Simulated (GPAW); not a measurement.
# CrN (P-6m2) in GPAW: a series of runs

One crystal, CrN, is run at these levels: r2SCAN+U; tasks: single point from a typed occupation.

Program: GPAW 26.7.0. These are calculated values, not measurements. Logs are shortened: lines on timing, memory, paths and dates and some standing lists are left out, and cuts for length are marked. The log counts tension as positive stress, the text compression.

### 1 The crystal as given

The structure is hexagonal, space group P-6m2 (No. 187). The conventional cell has a = 2.896 Å, b = 2.896 Å, c = 2.827 Å, α = 90.00°, β = 90.00°, γ = 120.00°. Around Cr (site symmetry -6m2) lie 6 N at 2.19 Å. Around N (site symmetry -6m2) lie 6 Cr at 2.19 Å.

The cell comes from a database or a generator and needn't be the stable form of this composition.

### 2 Single point from a typed occupation, r2SCAN+U, collinear spin, ferromagnetic start

run.py

```python
import numpy as np
from ase.io import read
from ase.units import Ha
from gpaw import PW
from gpaw.dft import DFT
from gpaw.hubbard import aoom

atoms = read('POSCAR')
atoms.set_initial_magnetic_moments([3.0, 0.0])

def hold(setup, l, U, n_smm):
    """Build the Hubbard potential of this atom from a typed occupation matrix."""
    free = setup.hubbard_u.calculate

    def calculate(setup, D_sii):
        energy, dH_sii = free(setup, D_sii)
        m = 2 * l + 1
        first = np.cumsum([0] + [2 * x + 1 for x in setup.l_j])
        blocks = [slice(first[j], first[j] + m) for j, x in enumerate(setup.l_j) if x == l]
        for s, n_mm in enumerate(n_smm):
            _, V_ii = aoom(D_sii[s], l, setup.l_j, setup.n_j, setup.N0_q)
            for i1 in blocks:
                for i2 in blocks:
                    V_ii[i1, i2] *= U / Ha / 2 * (np.eye(m) - 2 * np.array(n_mm))
            dH_sii[s] = V_ii
        return energy, dH_sii

    setup.hubbard_u.calculate = calculate
    return free

# occupation matrices [spin][m][m'] in real spherical harmonics, m = -l ... l
start = {
    0: [[[1.0, 0.0, 0.0, 0.0, 0.0],
         [0.0, 0.0, 0.0, 0.0, 0.0],
         [0.0, 0.0, 1.0, 0.0, 0.0],
         [0.0, 0.0, 0.0, 0.0, 0.0],
         [0.0, 0.0, 0.0, 0.0, 1.0]],
        [[0.0, 0.0, 0.0, 0.0, 0.0],
         [0.0, 0.0, 0.0, 0.0, 0.0],
         [0.0, 0.0, 0.0, 0.0, 0.0],
         [0.0, 0.0, 0.0, 0.0, 0.0],
         [0.0, 0.0, 0.0, 0.0, 0.0]]],
}

dft = DFT(atoms,
          mode=PW(600),
          xc='MGGA_X_R2SCAN+MGGA_C_R2SCAN',
          kpts={'size': (7, 7, 7), 'gamma': True},
          occupations={'name': 'methfessel-paxton', 'order': 0, 'width': 0.05},
          setups={0: ':d,3.0'},
          nbands=16,
          convergence={'density': 0.0001, 'energy': 1e-05},
          maxiter=120,
          symmetry={'point_group': False},
          converge=False,
          txt='gpaw.txt')
free = {a: hold(dft.setups[a], l, 3, start[a]) for a, l in {0: 2}.items()}
dft.converge(steps=12)
for a, calculate in free.items():
    dft.setups[a].hubbard_u.calculate = calculate
dft.converge()
print(f'Energy: {dft.calculate_energy():.6f} eV')
print('Forces (eV/A):')
print(dft.calculate_forces().round(4))
print('Stress (eV/A^3):', dft.calculate_stress().round(6))
print('Moments:', dft.magmoms()[1][:, 2].round(3))
dft.write_converged()
dft.write_gpw_file('gs.gpw')
for a, l in {0: 2}.items():
    setup = dft.setups[a]
    for s, D_ii in enumerate(dft.density.D_asii[a]):
        n_mm = aoom(D_ii, l, setup.l_j, setup.n_j, setup.N0_q)[0]
        print(f'atom {a} spin {s} trace {n_mm.trace():.4f} eigenvalues', *np.linalg.eigvalsh(n_mm).round(3))
        np.savetxt(f'occupation-{a}-{s}.dat', n_mm, fmt='%8.4f')
```

POSCAR

```
CrN
1.0
    2.8962474667      0.0000000000      0.0000000000
   -1.4481237334      2.5082238818      0.0000000000
    0.0000000000      0.0000000000      2.8265940400
Cr N
1 1
Direct
    0.0000000000      0.0000000000      0.0000000000
    0.6666666667      0.3333333333      0.5000000000
```

Potentials or basis: GPAW PAW data sets (gpaw-data 1.2.1), pw.

Command:

```bash
> OMP_NUM_THREADS=1 python run.py
```

gpaw.txt:

```text
Diagonalizing LCAO Hamiltonian
Converting LCAO to pw mode

           N

       Cr

Atoms  # Å, Bohr magnetons
|   | symbol |        x |        y |        z |    initial magnetic moments |
|---|--------|----------|----------|----------|-----------------------------|
| 0 |     Cr | 0.000000 | 0.000000 | 0.000000 | ( 0.0000,  0.0000,  3.0000) |
| 1 |      N | 1.448124 | 0.836075 | 1.413297 | ( 0.0000,  0.0000,  0.0000) |

Unit cell  # Å
| periodic |         x |        y |        z |  lengths |     angles |
|----------|-----------|----------|----------|----------|------------|
|      yes |  2.896247 | 0.000000 | 0.000000 | 2.896247 |  90.000000 |
|      yes | -1.448124 | 2.508224 | 0.000000 | 2.896247 |  90.000000 |
|      yes |  0.000000 | 0.000000 | 2.826594 | 2.826594 | 120.000000 |

Number of symmetries: 1
Symmetry operations  # r_c * U_cc + t_c -> r_c
|   | kind |            matrix            |
|---|------|------------------------------|
| 0 |  E   |  1, 0, 0,  0, 1, 0,  0, 0, 1 |

BZ-sampling:
  Number of BZ points: 343
  Number of IBZ points: 172

  Monkhorst-Pack size: [7, 7, 7]
  Monkhorst-Pack shift: [0, 0, 0]

K-points  # in reciprocal-cell coordinates
|     |                                coordinates |     weight |
|-----|--------------------------------------------|------------|
|   0 | (  0.00000000,   0.00000000,   0.00000000) | 0.00291545 |
|   1 | (  0.00000000,   0.00000000,   0.14285714) | 0.00583090 |
|   2 | (  0.00000000,   0.00000000,   0.28571429) | 0.00583090 |
|   3 | (  0.00000000,   0.00000000,   0.42857143) | 0.00583090 |
|   4 | (  0.00000000,   0.14285714,  -0.42857143) | 0.00583090 |
|   5 | (  0.00000000,   0.14285714,  -0.28571429) | 0.00583090 |
|   6 | (  0.00000000,   0.14285714,  -0.14285714) | 0.00583090 |
|   7 | (  0.00000000,   0.14285714,   0.00000000) | 0.00583090 |
|   8 | (  0.00000000,   0.14285714,   0.14285714) | 0.00583090 |
|   9 | (  0.00000000,   0.14285714,   0.28571429) | 0.00583090 |
| ... |                                            |            |
| 171 | (  0.42857143,   0.42857143,   0.42857143) | 0.00583090 |

Plane wave coefficients: 692
Cutoff: 600.0 eV

Spin-components: 2 (collinear spins)
Bands:           16
Projectors:      11
Spin-degeneracy: 1
Datatype:        complex128

Parallelization:
  kpt:    1
  domain: 1
  band:   1

Density:
  Valence electrons: 11.0
  Components: 2
  Grid points: [18 18 16]
  Charge: 0.0  # |e|

Potential:
  Grid points: [18 18 16]

species:
  Cr:
    name:    Chromium
    Z:       24.0
    valence: 6
    core:    18
    charge:  0.0  # [|e|]
    Hubbard: {U: 3.0,  # eV
              l: 2,
              scale: True}
    compensation charges:
      type: gauss
      rc: 0.35  # [Å]
      lmax: 2
    cutoffs:
      filter: 2.14  # [Å]
      core: 3.04  # [Å]
    projectors
    | kind |    occ | energy [eV] | rcut [Å] |
    |------|--------|-------------|----------|
    |   4s |  1.000 |      -4.007 |    1.164 |
    |   4p |  0.000 |      -0.989 |    1.217 |
    |   3d |  5.000 |      -2.913 |    1.111 |
    |    s |        |      23.205 |    1.164 |
    |    p |        |      26.223 |    1.217 |
    |    d |        |      24.299 |    1.111 |

    Using partial waves for Cr as LCAO basis

  N:
    name:    Nitrogen
    Z:       7.0
    valence: 5
    core:    2
    charge:  0.0  # [|e|]
    compensation charges:
      type: gauss
      rc: 0.18  # [Å]
      lmax: 2
    cutoffs:
      filter: 1.11  # [Å]
      core: 0.96  # [Å]
    projectors
    | kind |    occ | energy [eV] | rcut [Å] |
    |------|--------|-------------|----------|
    |   2s |  2.000 |     -18.583 |    0.603 |
    |   2p |  3.000 |      -7.089 |    0.529 |
    |    s |        |       8.629 |    0.603 |
    |    p |        |      20.123 |    0.529 |
    |    d |        |       0.000 |    0.577 |

    Using partial waves for N as LCAO basis

Reference energy: -30064.098954  # eV

eigensolver:
  PPCG
  Converge bands: occupied
  niter=2

density mixing:
  MSR1-Mixer
  Pratt-step length: 0.05
  Maximum mixing coefficient: 0.75
  Old densities: 10
  SVD Regularization: 0.005
  Good broyden scale: 1.0
  Trust region scale: 1.0
  Backstep threshold: 4.0
  History deletion threshold: 6.0
  Fourier metric: weight=20.0, sigma=0.015

occupation numbers:
  Methfessel-Paxton:
    width: 0.0500  # eV
    order: 0

poisson solver:
  ecut: 4800.0  # eV

xc functional:
  name: MGGA_X_R2SCAN+MGGA_C_R2SCAN with 2 nearest neighbor stencil

convergence criteria:
- Maximum integral of absolute [dens]ity change: 0.0001 electrons / valence electron
- Maximum [total energy] change in last 3 cyles: 1e-05 eV / valence electron
- Maximum integral of absolute [eigenst]ate change: 4e-08 eV^2 / valence electron
maximum number of iterations: 120

SCF iterations
|iter     | |      energy | eigst |  dens |  magmom |
|---------|-|-------------|-------|-------|---------|
|iter:   1| |  -23.071480 | -0.13 |       |  +2.9877|
|iter:   2| |  -23.977504 | -0.88 | -0.55 |  +2.9883|
|iter:   3| |-615411.566695 | +5.35 | -0.53 |  +3.7877|
|iter:   4| | -114.045915 | +1.67 | +1.90 |  +2.9758|
|iter:   5| |  -23.057467 | +1.78 | +0.18 |  +2.9119|
|iter:   6| |  -22.154982 | -0.19 | -0.82 |  +2.9149|
|iter:   7| |  -22.406136 | -1.85 | -1.03 |  +2.9467|
|iter:   8| |  -22.611180 | -1.55 | -1.18 |  +3.0390|
|iter:   9| |  -22.510815 | -2.54 | -1.36 |  +3.0054|
|iter:  10| |  -22.497709 | -3.19 | -1.56 |  +3.0012|
|iter:  11| |  -22.558188 | -2.86 | -1.63 |  +3.0083|
convergence criteria:
- Maximum integral of absolute [dens]ity change: 0.0001 electrons / valence electron
- Maximum [total energy] change in last 3 cyles: 1e-05 eV / valence electron
- Maximum integral of absolute [eigenst]ate change: 4e-08 eV^2 / valence electron
maximum number of iterations: 120

SCF iterations
|iter     | |      energy | eigst |  dens |  magmom |
|---------|-|-------------|-------|-------|---------|
|iter:   1| |  -22.588332 | -5.73 |       |  +3.0063|
|iter:   2| |  -22.748663 | -2.91 | -2.63 |  +3.0060|
|iter:   3| |  -22.694125 | -2.88 | -1.08 |  +3.0049|
|iter:   4| |  -22.717063 | -3.66 | -1.23 |  +3.0056|
|iter:   5| |  -22.733621 | -4.16 | -1.14 |  +3.0059|
|iter:   6| |  -22.743030 | -4.73 | -1.11 |  +3.0060|
|iter:   7| |  -22.745457 | -5.79 | -1.09 |  +3.0061|
|iter:   8| |  -22.745941 | -7.07 | -1.08 |  +3.0061|
|iter:   9| |  -22.746127 | -7.98c| -1.08 |  +3.0061|
|iter:  10| |  -22.746165 | -7.91c| -1.08 |  +3.0061|
|iter:  11| |  -22.746181c| -8.71c| -1.08 |  +3.0061|
|iter:  12| |  -22.746184c| -9.33c| -1.08 |  +3.0061|
|iter:  13| |  -22.746186c| -9.87c| -1.08 |  +3.0061|
|iter:  14| |  -22.746186c|-10.02c| -1.08 |  +3.0061|
|iter:  15| |  -22.746186c|-10.37c| -1.08 |  +3.0061|
|iter:  16| |  -22.746186c|-10.54c| -1.08 |  +3.0061|
|iter:  17| |  -22.746186c|-10.84c| -1.08 |  +3.0061|
|iter:  18| |  -22.746186c|-11.00c| -1.08 |  +3.0061|
|iter:  19| |  -22.746186c|-11.31c| -1.08 |  +3.0061|
|iter:  20| |  -22.746186c|-11.47c| -1.08 |  +3.0061|
|iter:  21| |  -22.746186c|-11.79c| -1.08 |  +3.0061|
|iter:  22| |  -22.746186c|-11.94c| -1.08 |  +3.0061|
|iter:  23| |  -22.754436 | -5.01 | -1.08 |  +3.0062|
|iter:  24| |  -22.754579 | -6.39 | -1.07 |  +3.0062|
|iter:  25| |  -22.754546 | -7.96c| -1.07 |  +3.0062|
|iter:  26| |  -22.754524c| -8.30c| -1.07 |  +3.0062|
|iter:  27| |  -22.720714 | -3.68 | -1.07 |  +3.0059|
|iter:  28| |  -22.696602 | -3.66 | -1.14 |  +3.0056|
|iter:  29| |  -22.680900 | -3.53 | -1.22 |  +3.0052|
|iter:  30| |  -22.703022 | -3.36 | -1.35 |  +3.0056|
|iter:  31| |  -22.680348 | -3.21 | -1.20 |  +3.0050|
|iter:  32| |  -22.705125 | -3.22 | -1.39 |  +3.0055|
|iter:  33| |  -22.690859 | -3.20 | -1.20 |  +3.0041|
|iter:  34| |  -22.728024 | -3.07 | -1.37 |  +3.0044|
|iter:  35| |  -22.694170 | -2.86 | -1.16 |  +3.0032|
|iter:  36| |  -22.727357 | -2.76 | -1.43 |  +2.9990|
|iter:  37| |  -22.756469 | -2.91 | -1.75 |  +2.9962|
|iter:  38| |  -22.772930 | -2.64 | -1.91 |  +2.9970|
|iter:  39| |  -22.774508 | -3.43 | -2.35 |  +2.9989|
|iter:  40| |  -22.774843 | -4.24 | -2.58 |  +3.0003|
|iter:  41| |  -22.774884 | -4.59 | -2.95 |  +3.0001|
|iter:  42| |  -22.774905c| -5.30 | -3.26 |  +3.0000|
|iter:  43| |  -22.774907c| -6.22 | -3.65 |  +3.0000|
|iter:  44| |  -22.774908c| -7.55c| -4.48c|  +3.0000|
SCF steps: 44
Energy contributions relative to reference atoms: (reference = -30064.098954)

Energy contributions:
  Kinetic:           4.028986
  Coulomb:          -6.355998
  Zero:              0.062518
  External:          0.000000
  Xc:              -20.510413
  Entropy:          -0.000000
  Spinorbit:         0.000000
  ----------------------------
  Free energy:     -22.774908
  Extrapolated:    -22.774908

Forces  # eV/Ang
|        x |        y |        z |
|----------|----------|----------|
|  0.00016 | -0.00069 |  0.00000 |  # Cr   0
| -0.00019 |  0.00075 | -0.00000 |  # N    1

Stress tensor  # eV/Ang^3
|        x |         y |         z |
|----------|-----------|-----------|
| 0.037633 |  0.000028 |  0.000000 |
| 0.000028 |  0.037655 | -0.000000 |
| 0.000000 | -0.000000 |  0.175103 |

Total magnetic moment: (0.000000, 0.000000, 2.999997)

Local magnetic moments
|        x |        y |         z |
|----------|----------|-----------|
| 0.000000 | 0.000000 |  3.273715 |  # Cr   0
| 0.000000 | 0.000000 | -0.256453 |  # N    1

Fermi level: 8.915
Eigenvalues  # (at kpt = [0.000, 0.000, 0.000])
| band index |      eig [eV] | occ [0-1] |      eig [eV] | occ [0-1] |
|------------|---------------|-----------|---------------|-----------|
|          0 |        -7.452 |     1.000 |        -8.157 |     1.000 |
|          1 |         3.240 |     1.000 |         6.999 |     1.000 |
|          2 |         4.271 |     1.000 |         6.999 |     1.000 |
|          3 |         4.283 |     1.000 |         7.174 |     1.000 |
|          4 |         8.022 |     1.000 |        10.544 |     0.000 |
|          5 |         8.778 |     1.000 |        13.875 |     0.000 |
|          6 |         8.780 |     1.000 |        13.875 |     0.000 |
|          7 |        10.762 |     0.000 |        14.749 |     0.000 |
|          8 |        10.767 |     0.000 |        14.826 |     0.000 |
|          9 |        13.321 |     0.000 |        14.826 |     0.000 |
|         10 |        17.989 |     0.000 |        20.469 |     0.000 |
|         11 |        18.293 |     0.000 |        20.966 |     0.000 |
|         12 |        18.297 |     0.000 |        20.968 |     0.000 |
|        ... |               |           |               |           |
|         15 |        25.951 |     0.000 |        27.100 |     0.000 |

No gap
No difference between direct/indirect transitions
Writing to gs.gpw (mode='')

  __  _  _
 | _ |_)|_||  |
 |__||  | ||/\| - 26.7.0

Input parameters:
  mode=PW(ecut=600.0),
  convergence={'density': 0.0001, 'energy': 1e-05},
  kpts=MonkhorstPack(size=(7, 7, 7), gamma=True),
  maxiter=120,
  nbands=16,
  occupations=Occupations(name='methfessel-paxton', order=0, width=0.05),
  setups={0: ':d,3.0'},
  symmetry=Symmetry(point_group=False),
  xc=XC(name='MGGA_X_R2SCAN+MGGA_C_R2SCAN')
# Writing to gs.gpw (mode='')
```

Run time: 36 min. Hardware: 1 thread of Intel Xeon at 2.50GHz (Skylake/Cascade Lake), shared host; peak memory 0.32 GiB.

Results:

```yaml
Free_energy: -22.7749 eV
Pressure: -13.4 GPa
Band_gap_on_the_k_mesh: none (metal or under the smearing width)
Net_moment: 3.00 μB per cell
Site_moments: Cr +3.27; N -0.26 μB
```

Eigenvalues of the final occupation matrices:
| site | spin | trace | eigenvalues |
| --- | --- | --- | --- |
| atom 1  | 1 | 4.38 | 0.56 0.56 1.06 1.06 1.13 |
| atom 1  | 2 | 0.33 | 0.03 0.04 0.04 0.11 0.11 |

Caveat: the cutoff is short for stress and forces, so pressures can be off by a GPa or more; the occupation matrix was held by a function in the script for the first cycles and then freed; the end state hangs on it; the PAW data sets were made with another functional, which shifts forces and pressure a little; a cell with one magnetic atom can't hold antiferromagnetic order, which such compounds often take. The state reached can hang on the start; a lower one may exist.

[end of part 1 of 3]
